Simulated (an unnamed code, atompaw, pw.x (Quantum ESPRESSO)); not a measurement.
## chlorine (Cl): does the PAW (atompaw) potential hold in the solid?

atompaw 4.2.0.5 input, output lines left out:

```
Cl 17
GGA-PBE scalarrelativistic loggrid 1500 logderivrange -4 5 226
3 3 0 0 0 0
3 1 5
0 0 0
c
c
v
c
v
2
1.55 1.55 1.15 1.50
y
1.4
n
y
-0.3
n
y
0.25
n
custom rrkj gramschmidtortho sinc
3 0 ultrasoft
1.55
1.55
1.55
1.55
1.40
```

Crystal test: fcc Cl in pw.x 7.5, no spin, 13³ k-points, Fermi–Dirac smearing 0.01 Ry, cutoffs 45/450 Ry. The reference is all-electron LAPW (unnamed code) with the same functional, mesh and smearing; V0 and B0 come from Birch–Murnaghan fits to the pressures at five volumes. Errors are pseudo minus all-electron; Δ is the rms difference of the E(V) curves that follow from these fits, minima aligned, over ±6 % about the mean V0. Mesh and smearing are coarse, so the numbers serve the comparison and aren't converged zero-temperature values; the lattice is a test structure that the element need not adopt.

All-electron: a0 = 4.429 Å (V0 = 21.72 Å³/atom), B0 = 26.9 GPa.

Q: How far does the potential miss the all-electron equation of state?

A: mean pressure error (GPa): -0.01; a0 (Å): 4.428; a0 error (%): -0.02; B0 error (%): +0.2; Δ (meV/atom): 0.1.

| V (Å³/atom) | P all-electron (GPa) | P pseudo (GPa) |
| --- | --- | --- |
| 20.679 | 1.52 | 1.50 |
| 21.223 | 0.66 | 0.65 |
| 21.767 | -0.06 | -0.07 |
| 22.311 | -0.67 | -0.68 |
| 22.855 | -1.19 | -1.20 |

Q: At the middle volume, how do free energy and pressure move when the wave cutoff is lowered (ecutrho held at 450 Ry)?

A:

```json
{"cutoff (Ry)": "20", "shift of F (meV/atom)": "+273.5", "shift of P (GPa)": "-6.66"}
{"cutoff (Ry)": "27", "shift of F (meV/atom)": "+47.0", "shift of P (GPa)": "-1.54"}
{"cutoff (Ry)": "36", "shift of F (meV/atom)": "+2.4", "shift of P (GPa)": "-0.15"}
```

Input at the middle volume:

```
&control
  calculation='scf', prefix='x', pseudo_dir='./', outdir='./tmp', tstress=.true., disk_io='none'
/
&system
  ibrav=0, nat=1, ntyp=1, ecutwfc=45, ecutrho=450, nbnd=11,
  occupations='smearing', smearing='fd', degauss=0.01
/
&electrons
  conv_thr=1e-09, mixing_beta=0.4, electron_maxstep=70
/
ATOMIC_SPECIES
Cl 1.0 Cl.UPF
CELL_PARAMETERS angstrom
  0.00000000 2.21610089 2.21610089
  2.21610089 0.00000000 2.21610089
  2.21610089 2.21610089 0.00000000
ATOMIC_POSITIONS crystal
Cl 0.0000 0.0000 0.0000
K_POINTS automatic
13 13 13 0 0 0
```

```bash
pw.x < Cl.scf.in > Cl.scf.out
```

Lines of the output:

```
Message from routine setup:
     using ibrav=0 with symmetry is DISCOURAGED, use correct ibrav instead
     lattice parameter (alat)  =       5.9225  a.u.
     unit-cell volume          =     146.8910 (a.u.)^3
     number of electrons       =         7.00
     number of Kohn-Sham states=           11
     kinetic-energy cutoff     =      45.0000  Ry
     charge density cutoff     =     450.0000  Ry
     scf convergence threshold =      1.0E-09
     Exchange-correlation= SLA PW PBX PBC
     number of k points=    84  Fermi-Dirac smearing, width (Ry)=  0.0100
     negative rho (up, down):  4.328E-05 0.000E+00
     iteration #  1     ecut=    45.00 Ry     beta= 0.40
     negative rho (up, down):  3.870E-05 0.000E+00
     total energy              =     -79.26943598 Ry
     estimated scf accuracy    <       0.00020831 Ry
     iteration #  2     ecut=    45.00 Ry     beta= 0.40
     negative rho (up, down):  3.459E-05 0.000E+00
     total energy              =     -79.26948766 Ry
     estimated scf accuracy    <       0.00002904 Ry
     iteration #  3     ecut=    45.00 Ry     beta= 0.40
     negative rho (up, down):  3.033E-05 0.000E+00
     total energy              =     -79.26950758 Ry
     estimated scf accuracy    <       0.00000369 Ry
     iteration #  4     ecut=    45.00 Ry     beta= 0.40
     negative rho (up, down):  3.053E-05 0.000E+00
     total energy              =     -79.26950914 Ry
     estimated scf accuracy    <       0.00000004 Ry
     iteration #  5     ecut=    45.00 Ry     beta= 0.40
     negative rho (up, down):  3.047E-05 0.000E+00
     total energy              =     -79.26950920 Ry
     estimated scf accuracy    <          3.8E-09 Ry
     iteration #  6     ecut=    45.00 Ry     beta= 0.40
     negative rho (up, down):  3.046E-05 0.000E+00
     the Fermi energy is     2.8059 ev
!    total energy              =     -79.26950921 Ry
     estimated scf accuracy    <          1.0E-10 Ry
     smearing contrib. (-TS)   =      -0.00832165 Ry
     The total energy is F=E-TS. E is the sum of the following terms:
     one-electron contribution =       0.09273506 Ry
     hartree contribution      =       3.61333133 Ry
     xc contribution           =      -5.78498311 Ry
     ewald contribution        =     -26.82279093 Ry
     one-center paw contrib.   =     -50.35947990 Ry
     convergence has been achieved in   6 iterations
     negative rho (up, down):  3.046E-05 0.000E+00
          total   stress  (Ry/bohr**3)                   (kbar)     P=       -0.73
     Message from routine punch:
     Nothing written, as per user request (disk_io='none')
```

The run at the middle volume (84 k-points, 6 iterations) took about 11 s on one core of a shared host (Intel(R) Xeon(R) Platinum 8259CL CPU @ 2.50GHz, 96 threads, 755 GiB, load 47).
